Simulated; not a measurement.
## What strain does to CSiClCl (chair-type functionalised monolayer)

CSiClCl (chair-type functionalised monolayer), relaxed with r2SCAN in a PAW code. In-plane lattice: a = 3.253 Å, b = 3.253 Å, γ = 120.0°; thickness between the outer nuclei 4.40 Å. Around C lie 1 Cl at 1.83 Å and 3 Si at 1.95 Å; around Si lie 3 C at 1.95 Å and 1 Cl at 2.03 Å; around Cl lie 1 C at 1.83 Å; around Cl lie 1 Si at 2.03 Å.

The axes x, y and z are those of this cell:
```yaml
crystal:
  lattice:
    - [3.25306, 0.00000, 0.00000]
    - [-1.62653, 2.81723, 0.00000]
    - [0.00000, 0.00000, 32.49107]
  atoms:
    - { symbol: C, position: [0.33333, 0.66667, 0.31537] }
    - { symbol: Si, position: [0.66667, 0.33333, 0.29876] }
    - { symbol: Cl, position: [0.33333, 0.66667, 0.37177] }
    - { symbol: Cl, position: [0.66667, 0.33333, 0.23623] }
```
Periodic in the plane only; c spans the vacuum.

Unstrained: With PBE the gap is 2.234 eV and direct, at Γ. The r2SCAN gap is direct at Γ: 2.661 eV. With HSE06 the gap is 3.499 eV and direct, at Γ. The lowest empty level at M lies only 1 meV higher, so the place of the conduction bottom isn't settled. Meshes: PBE 12×12×1, r2SCAN 12×12×1, HSE06 6×6×1. Strains are changes of length per length. After each strain the atoms were relaxed again with r2SCAN within the symmetry that the strain leaves, so tilts or polar shifts that break it weren't tested; points keep the names that they have in the unstrained zone. Simulation only: spin-unpolarised, and no claim that this is the phase found in nature.

Changes of the least gap in eV (an overlap counts as a negative gap):
```
                 strain  area change (%)  space group     PBE  r2SCAN   HSE06  energy rise, r2SCAN (meV/atom)
in-plane biaxial -0.5 %             -1.0            –  -0.007  -0.008  +0.001                             0.7
uniaxial +4.0 % along x             +4.0            –  +0.068  +0.001  -0.078                            13.3
in-plane biaxial -5.0 %             -9.7            –  -0.438  -0.465  -0.402                            75.7
```

In-plane biaxial -0.5 %. HSE06: the gap goes from 3.499 to 3.500 eV (+0.001 eV). Stress change with r2SCAN, compression positive: xx +0.94, yy +0.94 N/m. For HSE06, dE_g/d ln A = -0.1 eV over this step.

Uniaxial +4.0 % along x, other directions held. HSE06: the gap goes from 3.499 to 3.421 eV (-0.078 eV); the edges move from Γ to Γ → M [(0, 1/2, 0)]; the M points, equivalent before, split by 570 meV, and the conduction bottom lies at those like (0, 1/2, 0). Stress change with r2SCAN, compression positive: xx -5.00, yy -1.31 N/m.

In-plane biaxial -5.0 %. HSE06: the gap goes from 3.499 to 3.097 eV (-0.402 eV). Stress change with r2SCAN, compression positive: xx +11.98, yy +11.98 N/m. For HSE06, dE_g/d ln A = 3.9 eV over this step.

The meshes of the hybrids are coarse, so their gaps aren't converged to the digits shown.

For some runs the program warns that the potential is rough where the density is thin, which bears on empty states near the vacuum.

Wall time of the runs with 4 atoms in the input: PBE single point (4 runs), 3.5 to 7.2 s each; r2SCAN single point (4 runs), 7.2 to 19 s each; HSE06 single point (4 runs), 56 s to 3.2 min each. They ran on 4 threads of Arm Neoverse V2. Launch command: `dft run input.yaml --threads 4 --pin off --max-ram 5529MiB --backend cpu --events-out ev --progress --plain --runs-dir out`. The times give a sense of scale, and aren't a controlled comparison. The hosts were shared, and the program was a development build.
